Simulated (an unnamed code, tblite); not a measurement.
## A script for TlBiTe2 (GFN2-xTB)

These are simulated results from tblite 0.8.0, not measurements. The cell was built from a prototype and was relaxed with r2SCAN in plane waves (unnamed code). It may be hypothetical. All runs are without spin polarisation.

Space group R-3m (No. 166), trigonal; a = 4.555 Å, c = 23.819 Å in the conventional setting, 35.66 Å³ an atom. Around Tl lie 6 Te at 3.43 Å; around Bi lie 6 Te at 3.17 Å; around Te lie 3 Bi at 3.17 Å and 3 Tl at 3.43 Å.

tblite solves periodic systems at the zone centre alone, so the script builds a cluster of 3×3×1 conventional cells (108 atoms), which folds in a coarse mesh of k points.

run.py reads:

```python
import json
from ase import Atoms
from ase.build import make_supercell
from ase.units import Bohr, GPa, Hartree
from tblite.interface import Calculator

atoms = Atoms(['Tl', 'Bi', 'Te', 'Te'],
              cell=[[2.2773088, 1.31480485, 7.93963919], [-2.2773088, 1.31480485, 7.93963919], [0.0, -2.6296097, 7.93963919]],
              scaled_positions=[[1.0, 0.0, 0.0], [0.5, 0.5, 0.5], [0.240863934, 0.240863934, 0.240863934], [0.759136066, 0.759136066, 0.759136066]],
              pbc=True)
cluster = make_supercell(atoms, [[3, -3, 0], [0, 3, -3], [1, 1, 1]])
calc = Calculator('GFN2-xTB', cluster.numbers, cluster.positions / Bohr, lattice=cluster.cell[:] / Bohr, periodic=cluster.pbc)
calc.set('temperature', 0.02 / Hartree)
calc.set('max-iter', 150)
res = calc.singlepoint()
levels = res.get('orbital-energies') * Hartree
nv = round(res.get('orbital-occupations').sum() / 2)
cells = len(cluster) // len(atoms)
out = {'energy_per_cell': res.get('energy') * Hartree / cells, 'homo': levels[nv - 1], 'lumo': levels[nv],
       'stress': (-res.get('virial') * Hartree / cluster.get_volume() / GPa).tolist(), 'charges': res.get('charges')[:len(atoms)].tolist(), 'electrons': 2 * nv / cells}
json.dump(out, open('results.json', 'w'))
for key, value in out.items():
    print(key, value)
```

Command: `python run.py`.

What it printed:

```
------------------------------------------------------------
  cycle        total energy    energy error   density error
------------------------------------------------------------
      1     -270.1891543364  -2.7045649E+02   3.0088780E-01
      2     -190.1870053014   8.0002149E+01   5.9115276E-01
      3     -269.1962987582  -7.9009293E+01   2.1054667E-01
      4     -277.9266042086  -8.7303055E+00   1.1483691E-01
      5     -278.5160191651  -5.8941496E-01   9.7589667E-02
      6     -279.2969596912  -7.8094053E-01   2.7519346E-02
      7     -279.3994606790  -1.0250099E-01   1.5369389E-02
      8     -279.3959071051   3.5535738E-03   1.4123876E-02
      9     -279.4308179695  -3.4910864E-02   8.7424555E-03
     10     -279.4443146179  -1.3496648E-02   2.7627966E-03
     11     -279.4453715699  -1.0569520E-03   1.7209443E-03
     12     -279.4453703526   1.2173003E-06   1.6226605E-03
     13     -279.4457613481  -3.9099554E-04   6.4785966E-04
     14     -279.4457846410  -2.3292896E-05   4.3479409E-04
     15     -279.4458205901  -3.5949033E-05   2.0491170E-04
     16     -279.4458323778  -1.1787768E-05   8.5183771E-05
     17     -279.4458327484  -3.7054582E-07   7.9147885E-05
     18     -279.4458332547  -5.0637198E-07   4.8171994E-05
     19     -279.4458335737  -3.1899833E-07   1.7260132E-05
------------------------------------------------------------

energy_per_cell -281.63364630652455
homo -7.006928213953168
lumo -6.43399305217233
stress [[-1.9230579985360916, -1.9884196370086453e-05, 1.556430880495812e-07], [-1.98841963701474e-05, -1.923080993259789, 5.4040975319095e-07], [1.5564308809040395e-07, 5.40409753173363e-07, -2.1784376247711537]]
charges [-0.07727374038563228, 0.36890825945370764, -0.14581415459345723, -0.14573159112399717]
electrons 20.0
```

The cycle table is in hartree for the whole cluster, and the lines after it are in eV (the energy for one cell). The printed stress is in GPa and positive in compression, and the pressure is its mean diagonal.

GFN2-xTB gives a gap of 0.57 eV. On the same cell, plane-wave PBE (unnamed code, 6×6×6 k points and the special points) gives a gap of 0.40 eV and r2SCAN a gap of 0.66 eV; on shared hosts these took about 11 and 25 core-seconds on the 4-atom cell. Spin-orbit coupling, left out in all these runs, can cut or reorder the gap by tenths of an eV, up to about 1 eV with Pb or Bi. xTB was fitted to molecules, so gaps, charges and pressures of solids can be far off, and the gap also depends on the size of the cluster.

The same script was run on cells scaled at fixed shape and fractional coordinates:

| volume (Å³/atom) | energy (meV/atom) | pressure (GPa, positive in compression) | gap (eV) |
| --- | --- | --- | --- |
| 31.38 | 42.6 | 6.36 | 0.03 |
| 33.52 | -8.0 | 1.28 | 0.35 |
| 35.66 | 0.0 | -2.01 | 0.57 |
| 37.80 | 44.5 | -5.12 | 0.72 |
| 39.94 | 126.5 | -6.80 | 0.80 |

The pressure crosses zero near 34.4 Å³/atom, but the curve is too rough for a fit.

xTB was fitted mostly to molecules, and a small cluster samples few k points, so gaps, pressures and kinks along a curve can be far from a solid's.

Spin-orbit coupling is left out; in compounds of Pb, Bi, Tl or Hg it can lower a gap by up to about 1 eV, split its edges or invert the bands.
